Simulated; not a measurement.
All numbers below come from DFT PBE, scalar-relativistic, plane waves, PAW. All cells share a 420 eV cutoff and Γ-centred k meshes spaced at most about 0.3 Å⁻¹ (about 0.25 or finer for metals, 2π included). No spin polarisation.

These are static total energies at zero pressure.

Two relaxed structures of Ti3W2:

A.

```cif
data_structure
_symmetry_space_group_name_H-M 'R-3m:H'
_symmetry_Int_Tables_number 166
_cell_length_a 4.5452
_cell_length_b 4.5452
_cell_length_c 13.6916
_cell_angle_alpha 90.000
_cell_angle_beta 90.000
_cell_angle_gamma 120.000
_cell_volume 244.96
loop_
_atom_site_label
_atom_site_type_symbol
_atom_site_symmetry_multiplicity
_atom_site_Wyckoff_symbol
_atom_site_fract_x
_atom_site_fract_y
_atom_site_fract_z
_atom_site_occupancy
Ti1 Ti 6 c 0.66667 0.33333 0.93637 1
Ti2 Ti 3 a 0.00000 0.00000 0.00000 1
W1 W 6 c 0.33333 0.66667 0.86493 1
```

B.

```cif
data_structure
_symmetry_space_group_name_H-M 'Fmmm'
_symmetry_Int_Tables_number 69
_cell_length_a 3.1878
_cell_length_b 4.5772
_cell_length_c 22.5853
_cell_angle_alpha 90.000
_cell_angle_beta 90.000
_cell_angle_gamma 90.000
_cell_volume 329.55
loop_
_atom_site_label
_atom_site_type_symbol
_atom_site_symmetry_multiplicity
_atom_site_Wyckoff_symbol
_atom_site_fract_x
_atom_site_fract_y
_atom_site_fract_z
_atom_site_occupancy
Ti1 Ti 4 b 0.50000 0.00000 0.00000 1
Ti2 Ti 8 i 0.50000 0.00000 0.19520 1
W1 W 8 i 0.50000 0.00000 0.40134 1
```

**Question.** Which is lower in energy, and by how much?

**Answer.** A is lower, by 24 meV/atom. A has Ti and W ordered on bcc sites, space group R-3m (No. 166), 16.3 Å³/atom and no gap on its mesh; B has Ti and W ordered on bcc sites, space group Fmmm (No. 69), 16.5 Å³/atom and no gap. Counting all near atoms (those within 1.25 times the shortest distance at each site; a plus sign parts nearer from farther groups; a slash parts the counts of unlike sites), A has Ti 8+6, W 8+6 and B has Ti 14/8+6, W 8+6. In A, Ti on a site of symmetry 3m is surrounded by 4 W at 2.72–2.80 Å, 4 Ti at 2.76–2.82 Å, 3 Ti at 3.15 Å and 3 W at 3.21 Å; Ti on a site of symmetry -3m has 2 W at 2.71 Å, 6 Ti at 2.76 Å and 6 W at 3.21 Å; W has 5 Ti at 2.71–2.80 Å, 3 W at 2.76 Å and 6 Ti at 3.21 Å. In B, around Ti on a site of symmetry mmm lie 4 W at 2.74 Å, 4 Ti at 2.79 Å, 2 Ti at 3.19 Å and 4 W at 3.19 Å; Ti on a site of symmetry mm2 is surrounded by 2 W at 2.70 Å, 6 Ti at 2.79–2.94 Å, 2 W at 3.16 Å, 2 Ti at 3.19 Å and 2 Ti at 3.37 Å; around W lie 4 Ti at 2.70–2.74 Å, 4 W at 2.79 Å, 4 Ti at 3.16–3.19 Å and 2 W at 3.19 Å. Both come from invented guesses. Shaken at random and relaxed again, B came back.

The k mesh leaves some 4 meV/atom of noise in the energy of each metallic cell. Spin–orbit coupling, which can matter for W, is left out. Cells without such a test can be saddle points.
